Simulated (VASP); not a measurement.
# Na3S2 (a cell with a defect) in VASP: a series of runs

The runs below take Na3S2 (a cell with a defect) through single point, molecular dynamics, with PBE.

Everything below comes from runs of VASP 6.6.1. Logs are shortened: lines on timing, memory, paths and dates and some standing lists are left out, and cuts for length are marked.

### 1 Starting point

The cell holds a defect, 5 atoms: a = 7.818 Å, b = 4.742 Å, c = 4.494 Å, α = 58.98°, β = 75.59°, γ = 90.66°.

The cell was built by a generator and needn't be a form met in nature.

### 2 Single point, PBE

INCAR

```
ALGO     = Fast           # electronic algorithm
EDIFF    = 1E-7           # SCF threshold, eV
ENCUT    = 520            # plane-wave cutoff, eV
GGA      = PE             # functional
ISIF     = 2              # what is computed and relaxed
ISMEAR   = 1              # smearing method
LASPH    = True           # aspherical terms in the spheres
LCHARG   = False          # write CHGCAR
LREAL    = False          # projectors in reciprocal space
LWAVE    = False          # write WAVECAR
NBANDS   = 24             # bands
NELM     = 100            # most SCF steps
PREC     = Accurate       # precision mode
SIGMA    = 0.15           # smearing width, eV
```

KPOINTS

```
k-points
0
Gamma
  2 4 4
```

POSCAR

```
Na3S2
1.0
   -3.3197650000      6.2850670000      3.2543010000
    3.3490910000     -0.0362940000      3.3562150000
    3.2634400000      3.0896920000      0.0493570000
S Na
2 3
Direct
    0.9979154598      0.0226928853      0.9753331694
    0.4873209390      0.4500276342      0.0353036972
    0.1145531696      0.3587744066      0.2211735061
    0.3768466196      0.1636053835      0.7244530007
    0.8508626485      0.5907210849      0.7926508136
```

Potentials or basis: VASP PAW PBE potentials, release 64 (S, Na_pv).

Command:

```sh
$ cat potpaw_PBE.64/S/POTCAR potpaw_PBE.64/Na_pv/POTCAR > POTCAR
$ mpirun -np 1 vasp_std > vasp.out
```

OUTCAR:

```text
EDIFF = 1E-7
   ENCUT = 520
   GGA = PE
   ISIF = 2
   ISMEAR = 1
   LASPH = True
   LREAL = False
   NELM = 100
   PREC = Accurate

 ion  position               nearest neighbor table
   1  0.998  0.023  0.975-   3 2.62   5 2.74   3 2.78
   2  0.487  0.450  0.035-   4 2.55   4 2.66   5 2.72   3 2.79
   3  0.115  0.359  0.221-   1 2.62   1 2.78   2 2.79
   4  0.377  0.164  0.724-   2 2.55   2 2.66
   5  0.851  0.591  0.793-   2 2.72   1 2.74

  LATTYP: Found a triclinic cell.
 ALAT       =     4.5513112834
 B/A-ratio  =     1.0417896364
 C/A-ratio  =     1.7176379176
 COS(alpha) =     0.0114434435
 COS(beta)  =     0.2577259034
 COS(gamma) =     0.5328447490

  Lattice vectors:

 A1 = (  -0.0856510000,   3.1259860000,  -3.3068580000)
 A2 = (  -3.3490910000,   0.0362940000,  -3.3562150000)
 A3 = (  -3.3197650000,   6.2850670000,   3.2543010000)

Analysis of symmetry for initial positions (statically):
=====================================================================
 Subroutine PRICEL returns:
 Original cell was already a primitive cell.

 Routine SETGRP: Setting up the symmetry group for a
 triclinic supercell.

 Subroutine GETGRP returns: Found  1 space group operations
 (whereof  1 operations were pure point group operations)
 out of a pool of  2 trial point group operations.

The static configuration has the point symmetry C_1 .

Analysis of symmetry for dynamics (positions and initial velocities):
=====================================================================
 Subroutine PRICEL returns:
 Original cell was already a primitive cell.

 Routine SETGRP: Setting up the symmetry group for a
 triclinic supercell.

 Subroutine GETGRP returns: Found  1 space group operations
 (whereof  1 operations were pure point group operations)
 out of a pool of  2 trial point group operations.

The dynamic configuration has the point symmetry C_1 .

 Subroutine INISYM returns: Found  1 space group operations
 (whereof  1 operations are pure point group operations),
 and found     1 'primitive' translations

----------------------------------------------------------------------------------------

                                     Primitive cell

  volume of cell :     136.2909

  direct lattice vectors                    reciprocal lattice vectors
    -3.319765000  6.285067000  3.254301000    -0.076098002  0.079150614  0.076792406
     3.349091000 -0.036294000  3.356215000     0.071498381 -0.079125407  0.225752414
     3.263440000  3.089692000  0.049357000     0.155638815  0.161718808 -0.153559629

  length of vectors
     7.817504835  4.741508927  4.494293426     0.133988056  0.249673789  0.271950314

  position of ions in fractional coordinates (direct lattice)
     0.997915460  0.022692885  0.975333169
     0.487320939  0.450027634  0.035303697
     0.114553170  0.358774407  0.221173506
     0.376846620  0.163605383  0.724453001
     0.850862648  0.590721085  0.792650814

  ion indices of the primitive-cell ions
   primitive index   ion index
                 1           1
                 2           2
                 3           3
                 4           4
                 5           5

----------------------------------------------------------------------------------------

 KPOINTS: k-points

Automatic generation of k-mesh.
 Grid dimensions read from file:
 generate k-points for:    2    4    4

 Generating k-lattice:

  Cartesian coordinates                     Fractional coordinates (reciprocal lattice)
    -0.038049001  0.039575307  0.038396203     0.500000000 -0.000000000 -0.000000000
     0.017874595 -0.019781352  0.056438104     0.000000000  0.250000000  0.000000000
     0.038909704  0.040429702 -0.038389907     0.000000000  0.000000000  0.250000000

  Length of vectors
     0.066994028  0.062418447  0.067987579

  Shift w.r.t. Gamma in fractional coordinates (k-lattice)
     0.000000000  0.000000000  0.000000000

 Subroutine IBZKPT returns following result:
 ===========================================

 Found     20 irreducible k-points:

[... 40 lines left out ...]
 NGX is ok and might be reduce to    60
   NGX = 29   NGY = 17   NGZ = 17

 number of electron      33.0000001 magnetization

 Free energy of the ion-electron system (eV)
  ---------------------------------------------------
  ext. energy  EPLUGINS =         0.00000000
  ---------------------------------------------------
  free energy    TOTEN  =       -15.41483351 eV

  energy without entropy =      -15.39227298  energy(sigma->0) =      -15.40731333

 E-fermi :  -0.6883     XC(G=0):  -7.2567

 val. band max:       -0.6986668110   @ k =   0.5000   0.5000  -0.0000
 cond. band min:      -0.6700301785   @ k =   0.5000   0.2500   0.0000
 fundamental gap:      0.0286366325
 Fermi energy:        -0.6883387583

 k-point     1 :       0.0000    0.0000    0.0000
  band No.  band energies     occupation
      1     -22.8647      2.00000
      2     -22.8255      2.00000
      3     -22.8134      2.00000
      4     -22.7851      2.00000
      5     -22.7705      2.00000
      6     -22.7601      2.00000
[... 16 lines left out ...]
     23       7.7181      0.00000
     24       7.9380      0.00000

 k-point     2 :       0.5000    0.0000    0.0000
  band No.  band energies     occupation
      1     -22.8644      2.00000
      2     -22.8254      2.00000
      3     -22.8133      2.00000
      4     -22.7851      2.00000
      5     -22.7708      2.00000
      6     -22.7601      2.00000
[... 16 lines left out ...]
     23       7.5199      0.00000
     24       7.9301      0.00000

 k-point     3 :      -0.0000    0.2500   -0.0000
  band No.  band energies     occupation
      1     -22.8665      2.00000
      2     -22.8277      2.00000
      3     -22.8175      2.00000
      4     -22.7835      2.00000
      5     -22.7694      2.00000
      6     -22.7602      2.00000
[... 16 lines left out ...]
     23       7.5838      0.00000
     24       7.9070      0.00000
[... 406 lines left out ...]
 k-point    19 :      -0.0000    0.5000    0.5000
  band No.  band energies     occupation
      1     -22.8684      2.00000
      2     -22.8325      2.00000
      3     -22.8191      2.00000
      4     -22.7860      2.00000
      5     -22.7686      2.00000
      6     -22.7596      2.00000
[... 16 lines left out ...]
     23       7.2586      0.00000
     24       8.0391      0.00000

 k-point    20 :       0.5000    0.5000    0.5000
  band No.  band energies     occupation
      1     -22.8680      2.00000
      2     -22.8328      2.00000
      3     -22.8190      2.00000
      4     -22.7860      2.00000
      5     -22.7691      2.00000
      6     -22.7594      2.00000
[... 16 lines left out ...]
     23       7.3104      0.00000
     24       8.1599      0.00000

------------------------ aborting loop because EDIFF is reached ----------------------------------------

  FORCE on cell =-STRESS in cart. coord.  units (eV):
  Direction    XX          YY          ZZ          XY          YZ          ZX
  --------------------------------------------------------------------------------------
  -------------------------------------------------------------------------------------
  Total        1.0590244      1.4921645      0.1014338      0.9894649      0.6662861     -0.6258710
  in kB       12.4494400     17.5412508      1.1924128     11.6317279      7.8325757     -7.3574729
  external PRESSURE =      10.3943679 kB  Pullay stress =       0.0000000 kB

 VOLUME and BASIS-vectors are now :
 -----------------------------------------------------------------------------
  energy-cutoff  :      520.00
  volume of cell :      136.29
      direct lattice vectors                 reciprocal lattice vectors
    -3.319765000  6.285067000  3.254301000    -0.076098002  0.079150614  0.076792406
     3.349091000 -0.036294000  3.356215000     0.071498381 -0.079125407  0.225752414
     3.263440000  3.089692000  0.049357000     0.155638815  0.161718808 -0.153559629

 POSITION                                       TOTAL-FORCE (eV/Angst)
 -----------------------------------------------------------------------------------
     -0.05390      9.28462      3.37182        -0.385913      0.103076     -0.371490
      0.00460      3.15559      3.09802        -0.005757     -0.418877      0.362379
      1.54306      1.39031      1.58783         0.372525      0.234512      0.281011
      1.66110      4.60090      1.81122        -0.100833      0.506694     -0.358840
      1.74048      7.77534      4.79067         0.119979     -0.425405      0.086940
 -----------------------------------------------------------------------------------
    total drift:                               -0.001123      0.000381     -0.000369

  FREE ENERGIE OF THE ION-ELECTRON SYSTEM (eV)
  ---------------------------------------------------
  free  energy   TOTEN  =       -15.4148335079 eV

  energy  without entropy=      -15.3922729801  energy(sigma->0) =      -15.40731333
```

Run time: 69 s. Hardware: 1 thread of Intel Xeon Platinum 8488C (Sapphire Rapids), shared host; peak memory 0.26 GiB.

Results:

* Free energy: -15.4148 eV
* Pressure: 1.0 GPa
* Largest force: 0.629 eV/Å
* Band gap on the k mesh: none (metal or under the smearing width)

Forces on the atoms (eV/Å):
```
S   -0.386  0.103 -0.371
S   -0.006 -0.419  0.362
Na   0.373  0.235  0.281
Na  -0.101  0.507 -0.359
Na   0.120 -0.425  0.087
```

Stress tensor (GPa, compression positive):
```
 1.24  1.16 -0.74
 1.16  1.75  0.78
-0.74  0.78  0.12
```

Levels at points of the mesh, in eV from the Fermi level:
```tsv
k point	band 15	band 16	band 17	band 18	band 19	band 20
(0.00, 0.00, 0.00)	0.05	0.08	0.11	3.16	5.48	7.10
(0.50, 0.00, 0.00)	-0.02	0.05	0.09	4.08	4.85	7.60
(0.00, 0.50, 0.00)	-0.32	-0.26	-0.12	5.25	5.76	6.71
(0.50, 0.50, 0.00)	-0.33	-0.07	-0.01	4.67	5.55	6.65
(0.00, 0.00, 0.50)	-0.39	-0.11	-0.04	4.59	5.44	6.50
(0.50, 0.00, 0.50)	-0.47	-0.34	-0.18	5.02	5.88	6.52
(0.00, 0.50, 0.50)	-0.39	-0.24	-0.06	5.17	5.84	6.66
(0.50, 0.50, 0.50)	-0.31	-0.06	0.03	4.64	5.44	6.72
```

Caveat: the k mesh is coarse (spacing up to 0.43 Å⁻¹), so the values aren't converged.

### 3 Single point, PBE

INCAR

```
ALGO     = Normal         # electronic algorithm
EDIFF    = 1E-7           # SCF threshold, eV
ENCUT    = 520            # plane-wave cutoff, eV
GGA      = PE             # functional
ISIF     = 2              # what is computed and relaxed
ISMEAR   = 1              # smearing method
LASPH    = T              # aspherical terms in the spheres
LCHARG   = T              # write CHGCAR
LELF     = T              # ELF
LREAL    = F              # projectors in reciprocal space
LVHAR    = T            
LWAVE    = F              # write WAVECAR
NBANDS   = 24             # bands
NELM     = 100            # most SCF steps
PREC     = Accurate       # precision mode
SIGMA    = 0.15           # smearing width, eV
```

KPOINTS is that of step 2.

POSCAR

```
Na3S2
1.0
   -3.3197650000      6.2850670000      3.2543010000
    3.3490910000     -0.0362940000      3.3562150000
    3.2634400000      3.0896920000      0.0493570000
S Na
2 3
Direct
    0.9971710666      0.0085489825      0.9870327892
    0.4847334157      0.4601475553      0.0163995636
    0.1206694048      0.3822046693      0.1963326578
    0.3839820535      0.1621521686      0.7372263052
    0.8514287931      0.5766809733      0.7982676102
```

Potentials or basis: VASP PAW PBE potentials, release 64 (S, Na_pv).

Command:

```sh
$ cat potpaw_PBE.64/S/POTCAR potpaw_PBE.64/Na_pv/POTCAR > POTCAR
$ mpirun -np 1 vasp_std > vasp.out
```

It took 62 s on 1 thread of Intel Xeon Platinum 8488C (Sapphire Rapids), shared host; peak memory 0.27 GiB.

It converged, with:

```
Free energy            : -15.4471 eV
Pressure               : 0.9 GPa
Largest force          : 0.663 eV/Å
Band gap on the k mesh : none (metal or under the smearing width)
```

Forces in eV/Å, atoms in the order of the input:
```
S   -0.406  0.079 -0.190
S    0.352  0.034  0.443
Na   0.410  0.295  0.062
Na  -0.522  0.072 -0.401
Na   0.166 -0.479  0.086
```

Stress tensor (GPa, compression positive):
```
 1.12  0.71  0.10
 0.71  1.62  1.36
 0.10  1.36 -0.10
```

Levels at points of the mesh, in eV from the Fermi level:
| k point | band 14 | band 15 | band 16 | band 17 | band 18 | band 19 | band 20 | band 21 |
| --- | --- | --- | --- | --- | --- | --- | --- | --- |
| (0.00, 0.00, 0.00) | -0.02 | 0.05 | 0.07 | 0.12 | 3.16 | 5.46 | 7.12 | 7.51 |
| (0.50, 0.00, 0.00) | -0.22 | -0.01 | 0.05 | 0.09 | 4.09 | 4.84 | 7.55 | 7.73 |
| (0.00, 0.50, 0.00) | -0.66 | -0.34 | -0.23 | -0.11 | 5.25 | 5.78 | 6.74 | 7.20 |
| (0.50, 0.50, 0.00) | -0.41 | -0.31 | -0.05 | 0.00 | 4.65 | 5.52 | 6.69 | 7.09 |
| (0.00, 0.00, 0.50) | -0.57 | -0.38 | -0.13 | -0.03 | 4.58 | 5.45 | 6.47 | 7.20 |
| (0.50, 0.00, 0.50) | -0.57 | -0.49 | -0.36 | -0.20 | 5.06 | 5.83 | 6.70 | 7.04 |
| (0.00, 0.50, 0.50) | -0.58 | -0.38 | -0.27 | -0.06 | 5.15 | 5.84 | 6.65 | 7.14 |
| (0.50, 0.50, 0.50) | -0.38 | -0.33 | -0.05 | 0.03 | 4.63 | 5.45 | 6.66 | 7.10 |

Caveat: the k mesh is coarse (spacing up to 0.43 Å⁻¹), so the values aren't converged.

### 4 Single point, PBE

INCAR

```
SYSTEM = Na3S2
  PREC = Accurate
  ENCUT = 520
  EDIFF = 1E-6
  ISMEAR = 1
  SIGMA = 0.15
  LREAL = .FALSE.
  LASPH = .TRUE.
  NELM = 60
  ALGO = Fast
  ISIF = 2
  LWAVE = .FALSE.
  LCHARG = .TRUE.
  GGA = PE
  LELF = .TRUE.
  LVHAR = .TRUE.
  NBANDS = 24
```

KPOINTS

```
regular mesh
0
G
  2 4 4
  0 0 0
```

POSCAR

```
Na3S2
1.0
   -3.3197650000      6.2850670000      3.2543010000
    3.3490910000     -0.0362940000      3.3562150000
    3.2634400000      3.0896920000      0.0493570000
S Na
2 3
Direct
    0.9941241955     -0.0009069518      0.9972964645
    0.4823826279      0.4791646445     -0.0067839560
    0.1271391109      0.4114559337      0.1741087951
    0.3861251261      0.1508771755      0.7389301745
    0.8514727414      0.5666734002      0.7984610168
```

Command:

```sh
$ cat potpaw_PBE.64/S/POTCAR potpaw_PBE.64/Na_pv/POTCAR > POTCAR
$ mpirun -np 1 vasp_std > vasp.out
```

Wall time 70 s (1 thread of Intel Xeon Platinum 8488C (Sapphire Rapids), shared host); peak memory 0.26 GiB.

Results (log left out):

- Free energy: -15.4673 eV
- Pressure: 0.7 GPa
- Largest force: 0.627 eV/Å
- Band gap on the k mesh: none (metal or under the smearing width)

Forces on the atoms (eV/Å):
```
S   -0.346  0.091  0.014
S    0.340  0.192  0.431
Na   0.328  0.236 -0.225
Na  -0.552 -0.002 -0.298
Na   0.229 -0.517  0.078
```

Stress tensor (GPa, compression positive):
```
 0.90 -0.09  0.36
-0.09  1.40  1.28
 0.36  1.28 -0.11
```

Levels at points of the mesh, in eV from the Fermi level:
| k point | band 14 | band 15 | band 16 | band 17 | band 18 | band 19 | band 20 | band 21 |
| --- | --- | --- | --- | --- | --- | --- | --- | --- |
| (0.00, 0.00, 0.00) | -0.01 | 0.05 | 0.06 | 0.13 | 3.15 | 5.44 | 7.13 | 7.50 |
| (0.50, 0.00, 0.00) | -0.24 | 0.01 | 0.05 | 0.08 | 4.08 | 4.83 | 7.50 | 7.73 |
| (0.00, 0.50, 0.00) | -0.62 | -0.37 | -0.21 | -0.10 | 5.24 | 5.79 | 6.76 | 7.06 |
| (0.50, 0.50, 0.00) | -0.41 | -0.29 | -0.03 | 0.02 | 4.64 | 5.47 | 6.71 | 7.04 |
| (0.00, 0.00, 0.50) | -0.59 | -0.38 | -0.15 | -0.03 | 4.58 | 5.47 | 6.43 | 7.20 |
| (0.50, 0.00, 0.50) | -0.58 | -0.52 | -0.35 | -0.22 | 5.08 | 5.78 | 6.80 | 6.98 |
| (0.00, 0.50, 0.50) | -0.58 | -0.38 | -0.29 | -0.07 | 5.14 | 5.85 | 6.62 | 7.16 |
| (0.50, 0.50, 0.50) | -0.38 | -0.34 | -0.06 | 0.02 | 4.62 | 5.45 | 6.63 | 7.10 |

Caveat: the k mesh is coarse (spacing up to 0.43 Å⁻¹), so the values aren't converged.

### 5 Molecular dynamics, PBE

INCAR

```
SYSTEM = Na3S2
PREC = Accurate ; ENCUT = 520
EDIFF = 1E-5 ; ISMEAR = 1
SIGMA = 0.15 ; LREAL = .False.
LASPH = .True. ; NELM = 60
ALGO = Fast ; ISIF = 2
LWAVE = .False. ; LCHARG = .True.
GGA = PE ; NBANDS = 24
IBRION = 0 ; NSW = 40
POTIM = 1.0 ; TEBEG = 600.0
TEEND = 600.0 ; ISYM = 0
NELMIN = 4 ; RANDOM_SEED = 553217 0 0
MDALGO = 3 ; LANGEVIN_GAMMA = 10 10
```

KPOINTS

```
regular mesh
0
Gamma
  2 4 4
  0 0 0
```

POSCAR

```
Na3S2
1.0
   -3.3197650000      6.2850670000      3.2543010000
    3.3490910000     -0.0362940000      3.3562150000
    3.2634400000      3.0896920000      0.0493570000
S Na
2 3
Direct
    0.9945750000      0.0263930000      0.9729230000
    0.4921180000      0.4490420000      0.0426710000
    0.1123180000      0.3521520000      0.2467590000
    0.3705250000      0.1622740000      0.7114450000
    0.8573220000      0.6110610000      0.7702710000
```

Command:

```sh
$ cat potpaw_PBE.64/S/POTCAR potpaw_PBE.64/Na_pv/POTCAR > POTCAR
$ mpirun -np 1 vasp_std > vasp.out
```

It took 10 min on 1 thread of Intel Xeon Platinum 8488C (Sapphire Rapids), shared host; peak memory 0.38 GiB.

Step by step:
```csv
step,potential energy change (eV),largest force (eV/Å),pressure (GPa),volume (Å³),temperature (K)
1,0.0000,1.0024,1.10,136.29,735
2,0.0055,1.0192,1.14,136.29,716
3,0.0121,1.0435,1.20,136.29,665
4,0.0187,1.0618,1.25,136.29,633
5,0.0247,1.0768,1.29,136.29,617
6,0.0270,1.0798,1.32,136.29,642
7,0.0279,1.0831,1.38,136.29,701
8,0.0289,1.0795,1.41,136.29,663
9,0.0300,1.0695,1.40,136.29,638
10,0.0321,1.0622,1.44,136.29,668
11,0.0362,1.0650,1.49,136.29,643
12,0.0418,1.0651,1.52,136.29,593
13,0.0457,1.0455,1.54,136.29,591
14,0.0505,1.0383,1.59,136.29,665
15,0.0551,1.0107,1.58,136.29,740
16,0.0589,0.9802,1.64,136.29,743
17,0.0635,0.9515,1.69,136.29,685
18,0.0673,0.9234,1.70,136.29,636
19,0.0695,0.8916,1.74,136.29,634
20,0.0732,0.8639,1.78,136.29,609
21,0.0768,0.8300,1.78,136.29,593
22,0.0813,0.8161,1.80,136.29,634
23,0.0853,0.8352,1.86,136.29,640
24,0.0883,0.8506,1.85,136.29,627
25,0.0897,0.8647,1.83,136.29,624
26,0.0921,0.8767,1.90,136.29,582
27,0.0935,0.8828,1.90,136.29,556
28,0.0947,0.8829,1.87,136.29,538
29,0.0970,0.8840,1.91,136.29,536
30,0.1003,0.8885,1.91,136.29,504
31,0.1033,0.8929,1.92,136.29,449
32,0.1042,0.8939,1.96,136.29,442
33,0.1040,0.8883,1.96,136.29,455
34,0.1031,0.8808,1.93,136.29,476
35,0.1013,0.8718,1.91,136.29,469
36,0.1005,0.8658,1.94,136.29,440
37,0.0981,0.8603,1.94,136.29,467
38,0.0962,0.8557,1.95,136.29,497
39,0.0925,0.8445,1.93,136.29,504
40,0.0886,0.8366,1.87,136.29,495
```

Caveat: the k mesh is coarse (spacing up to 0.43 Å⁻¹), so the values aren't converged.
